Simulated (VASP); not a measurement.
# Mg₁₂HO₁₂: adsorption on a surface, by site

Mg₁₂HO₁₂, slab, 25 atoms in the cell. PBE; PAW potentials Mg, O, H (PBE set).

| Site | Adsorption energy (eV per adsorbate) | Height over the top plane (Å) | Shortest bond to the surface (Å) | Moved sideways (Å) | Time (s) |
|---|---|---|---|---|---|
| top of Mg | 2.23 | 2.23 | 2.25 | 0.00 | 2799 |
| top of O | 1.77 | 1.29 | 1.00 | 0.00 | 2823 |
| bridge of Mg and O | 2.11 | 1.68 | 1.84 | 0.30 | 3258 |

Limits: H on the (100) face, one per 2×2 surface cell, energies counted from the clean slab and half an H₂ molecule, negative if the adsorbate binds; the slab has 3 atomic planes, and only the top 2 and the adsorbate move; row 2: the program found no field-free region, so the vacuum level is rough.

## Input of the first row

INCAR.step1:
```
PREC = Accurate
ENCUT = 525
EDIFF = 1E-6
ISMEAR = 0
SIGMA = 0.01
LREAL = F
LASPH = T
ALGO = Normal
NELM = 120
LWAVE = F
LCHARG = F
GGA = PE
IBRION = 2
NSW = 40
EDIFFG = -0.01
ISYM = 0
```

INCAR.step2:
```
PREC = Accurate
ENCUT = 525
EDIFF = 1E-7
ISMEAR = 0
SIGMA = 0.05
LREAL = Auto
LASPH = T
ALGO = Normal
NELM = 120
LWAVE = F
LCHARG = F
GGA = PE
LVHAR = T
LVACPOTAV = T
LDIPOL = T
IDIPOL = 3
DIPOL = 0.5 0.5 0.5
AMIN = 0.01
IBRION = 2
NSW = 120
EDIFFG = -0.03
ISIF = 2
```

INCAR.step3, as INCAR.step2 but for:
```
+ ISPIN = 2
+ MAGMOM = 0 0 0 0 0 0 0 0 0 0 0 0 0 0 0 0 0 0 0 0 0 0 0 0 1
```

KPOINTS.step1:
```
Automatic mesh
0
Gamma
  1 1 1
  0 0 0
```

KPOINTS.step2:
```
Automatic mesh
0
Gamma
  3 3 1
  0 0 0
```

POSCAR.step1:
```
H
1.0
   10.7500000000      0.0000000000      0.0000000000
    0.0000000000     11.0500000000      0.0000000000
    0.0000000000      0.0000000000     11.3500000000
H
2
Direct
    0.5000000000      0.5000000000      0.4669603524
    0.5000000000      0.5000000000      0.5330396476
```

POSCAR.step2:
```
MgO
1.0
    6.0033647630      0.0000000000      0.0000000000
    0.0000000000      6.0033647630      0.0000000000
    0.0000000000      0.0000000000     16.2450199331
Mg O
12 12
Selective dynamics
Direct
    0.1250000000      0.1250000000      0.3693439605  F F F
    0.1250000000      0.6250000000      0.3693439605  F F F
    0.6250000000      0.1250000000      0.3693439605  F F F
    0.6250000000      0.6250000000      0.3693439605  F F F
    0.3750000000      0.3750000000      0.5000000000  T T T
    0.3750000000      0.8750000000      0.5000000000  T T T
    0.8750000000      0.3750000000      0.5000000000  T T T
    0.8750000000      0.8750000000      0.5000000000  T T T
    0.6250000000      0.6250000000      0.6306560395  T T T
    0.6250000000      0.1250000000      0.6306560395  T T T
    0.1250000000      0.6250000000      0.6306560395  T T T
    0.1250000000      0.1250000000      0.6306560395  T T T
    0.3750000000      0.3750000000      0.3693439605  F F F
    0.3750000000      0.8750000000      0.3693439605  F F F
    0.8750000000      0.3750000000      0.3693439605  F F F
    0.8750000000      0.8750000000      0.3693439605  F F F
    0.6250000000      0.6250000000      0.5000000000  T T T
    0.6250000000      0.1250000000      0.5000000000  T T T
    0.1250000000      0.6250000000      0.5000000000  T T T
    0.1250000000      0.1250000000      0.5000000000  T T T
    0.8750000000      0.8750000000      0.6306560395  T T T
    0.8750000000      0.3750000000      0.6306560395  T T T
    0.3750000000      0.8750000000      0.6306560395  T T T
    0.3750000000      0.3750000000      0.6306560395  T T T
```

POSCAR.step3:
```
Mg12HO12
1.0
    6.0033647630      0.0000000000      0.0000000000
    0.0000000000      6.0033647630      0.0000000000
    0.0000000000      0.0000000000     17.9306199331
Mg O H
12 12 1
Selective dynamics
Direct
    0.1250000000      0.1250000000      0.3346231208  F F F
    0.1250000000      0.6250000000      0.3346231208  F F F
    0.6250000000      0.1250000000      0.3346231208  F F F
    0.6250000000      0.6250000000      0.3346231208  F F F
    0.3750000000      0.3750000000      0.4529966056  T T T
    0.3750000000      0.8750000000      0.4529966056  T T T
    0.8750000000      0.3750000000      0.4529966056  T T T
    0.8750000000      0.8750000000      0.4529966056  T T T
    0.6250000000      0.6250000000      0.5713700905  T T T
    0.6250000000      0.1250000000      0.5713700905  T T T
    0.1250000000      0.6250000000      0.5713700905  T T T
    0.1250000000      0.1250000000      0.5713700905  T T T
    0.3750000000      0.3750000000      0.3346231208  F F F
    0.3750000000      0.8750000000      0.3346231208  F F F
    0.8750000000      0.3750000000      0.3346231208  F F F
    0.8750000000      0.8750000000      0.3346231208  F F F
    0.6250000000      0.6250000000      0.4529966056  T T T
    0.6250000000      0.1250000000      0.4529966056  T T T
    0.1250000000      0.6250000000      0.4529966056  T T T
    0.1250000000      0.1250000000      0.4529966056  T T T
    0.8750000000      0.8750000000      0.5713700905  T T T
    0.8750000000      0.3750000000      0.5713700905  T T T
    0.3750000000      0.8750000000      0.5713700905  T T T
    0.3750000000      0.3750000000      0.5713700905  T T T
    0.6250000000      0.6250000000      0.6653768792  T T T
```

Commands (each step's output is kept before the next begins):
```
cat potpaw_PBE.64/H/POTCAR > POTCAR
cp INCAR.step1 INCAR
cp KPOINTS.step1 KPOINTS
cp POSCAR.step1 POSCAR
mpirun -np 4 vasp_gam > vasp.out
cat potpaw_PBE.64/Mg/POTCAR potpaw_PBE.64/O/POTCAR > POTCAR
rm WAVECAR CHG
cp INCAR.step2 INCAR
cp KPOINTS.step2 KPOINTS
cp POSCAR.step2 POSCAR
mpirun -np 4 vasp_std > vasp.out
cat potpaw_PBE.64/Mg/POTCAR potpaw_PBE.64/O/POTCAR potpaw_PBE.64/H/POTCAR > POTCAR
rm WAVECAR CHG
cp INCAR.step3 INCAR
cp POSCAR.step3 POSCAR
mpirun -np 4 vasp_std > vasp.out
```

VASP 6.6.1 took 2799 s on 4 cores (Intel Xeon Platinum 8559C (Emerald Rapids)), a shared host.
